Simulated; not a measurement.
Crystal: NaTiO2.

```
Na Ti O
1.0
     1.52951    0.88306    5.55269
    -1.52951    0.88306    5.55269
     0.00000   -1.76612    5.55269
Na Ti O
1 1 2
Direct
  0.50000 0.50000 0.50000
  0.00000 0.00000 0.00000
  0.26670 0.26670 0.26670
  0.73330 0.73330 0.73330
```

The cell comes from a database or a generator and needn't be the stable form of this composition.

Base run:

| Quantity | Value |
| --- | --- |
| Program | unnamed code |
| Functional | PBEsol |
| Potentials or basis | built-in PAW |
| Cutoff | 420 eV (not typed: the program's choice for these potentials) |
| k mesh | 7 × 7 × 7 |
| Occupations | gaussian, width 0.05 eV |
| Spin | no spin polarisation |
| Hubbard terms | Ti d U = 4 eV |

Its results: band gap on the k mesh none (metal or under the smearing width); pressure -6.2 GPa; largest force 0.198 eV/Å.

**Question.** The run is repeated on the same cell with these changes: spin from no spin polarisation to collinear spin, random start; hubbard terms from Ti d U = 4 eV to Ti d U = 7 eV. What comes out?

**Answer.** Band gap on the k mesh 3.44 eV, indirect (least direct gap 3.75 eV); pressure 3.2 GPa; net moment -1.00 μB per cell; site moments Na -0.00; Ti -0.74; O +0.01 μB; largest force 0.104 eV/Å.

Several settings changed at once, so the effect can't be laid on one alone.

Caveats: the PAW data sets come from PBE, with cores solved anew for the run's functional, which leaves a small shift of forces and pressure; an odd number of electrons without spin polarisation forces a metal (some runs); a magnetic or distorted state may lie lower (some runs); U without spin polarisation on a metal has little footing (some runs); the magnetic or orbital state may not be the lowest (some runs); odd divisions of the mesh miss points on the zone boundary, where band edges often lie, so the gap on the mesh can be too wide (some runs).

A k mesh can miss the band edges.

Run times: of two timed runs behind this (PBEsol+U single point; inputs of 4 atoms), the shorter took 4 s of wall time and the longer 3.6 min, on 2 threads of Intel Xeon at 2.7 GHz. Launch command: `dft run input.yaml --threads 2 --pin off --max-ram 5632MiB --backend cpu --events-out ev --progress --plain --runs-dir out`. The hosts were shared, and the program was a development build.
